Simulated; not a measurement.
# From formation energies to a reaction energy: Mg5ZnS6

The calculation used DFT PBE, scalar-relativistic, plane waves, PAW. All cells share a 420 eV cutoff and Γ-centred k meshes spaced at most about 0.3 Å⁻¹ (2π included). No spin polarisation.

Formation energies are uncorrected and refer to the elements' standard structures at the same level.

All energies are static (0 K, no zero-point motion). The reference form of S is held partly by dispersion forces, which this level lacks.

A trial structure of Mg5ZnS6 (reached from: Mg and Zn ordered on rock salt sites; relaxed: space group P-3m1 (No. 164), a = 3.686 Å, c = 18.027 Å) has a formation energy of -1.282 eV/atom. At its composition the lowest mixture among the elements and 17 reference phases computed alike (known compounds that weren't computed, and may change it: Mg21Zn25, Mg4Zn7) consists of these:

```json
{"phase": "MgS (Fm-3m)", "source": "textbook type", "ΔE_f (eV/atom)": "-1.444"}
{"phase": "ZnS (F-43m)", "source": "COD", "ΔE_f (eV/atom)": "-0.822"}
```

Q: Write the balanced decomposition and find its energy per atom, per formula unit and per mole of formula units.

A: Balancing Mg, Zn and S gives Mg5ZnS6 → 5 MgS + ZnS. The left side holds 12 atoms, and the products take 10/12 (MgS) and 2/12 (ZnS) of them. The mixture therefore lies at 10/12 × (-1.444) + 2/12 × (-0.822) = -1.340 eV/atom. The reaction energy is -1.340 − (-1.282) = -0.058 eV/atom. Times 12 atoms that is -0.696 eV per Mg5ZnS6, and times 96.485 it is -67 kJ per mole of Mg5ZnS6. Decomposition is downhill, so the trial structure is unstable against this mixture.
